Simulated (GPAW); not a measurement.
Crystal: BAs.

```
CELL_PARAMETERS angstrom
2.93437 0.00000 0.00000
0.00000 2.93437 0.00000
0.00000 0.00000 2.93437
ATOMIC_POSITIONS crystal
B 0.50000 0.50000 0.50000
As 0.00000 0.00000 0.00000
```

The cell was built by a generator and needn't be a form met in nature.

| Property | Result |
| --- | --- |
| Program | GPAW 26.7.0 |
| Task | relaxation of cell and atoms |
| Functional | PBEsol |
| Potentials or basis | PAW data sets generated in the run's folder for this functional |
| Cutoff | 800 eV |
| Basis | pw |
| k mesh | 9 × 9 × 9 |
| Occupations | fermi-dirac, width 0.05 eV |
| Spin | no spin polarisation |

At the start: pressure -3.7 GPa; volume 12.63 Å³/atom.

Task: Where does the relaxation end?

Result: Over 3 steps the energy falls by 4.9 meV/atom and the volume is 12.18 Å³/atom (-3.6 %); space group Pm-3m (No. 221, to 0.05 Å).

The path:
```
step  energy change (eV)  largest force (eV/Å)  pressure (GPa)  volume (Å³)
   1              0.0000                0.0000           -3.66        25.27
   2             -0.0032                0.0000           -3.06        25.11
   3             -0.0098                0.0000            0.22        24.36
```

Final structure:
```
CELL_PARAMETERS angstrom
2.89882 0.00000 0.00000
0.00000 2.89882 0.00000
0.00000 0.00000 2.89882
ATOMIC_POSITIONS crystal
B 0.50000 0.50000 0.50000
As 0.00000 0.00000 0.00000
```

Caveat: the real-space grid changes only in steps as the cell moves.

Time and hardware: the PBEsol cell relaxation behind this (2 atoms in its input) took 21 s on one thread of Arm Neoverse V1. The host was shared with other jobs, which can slow a run.
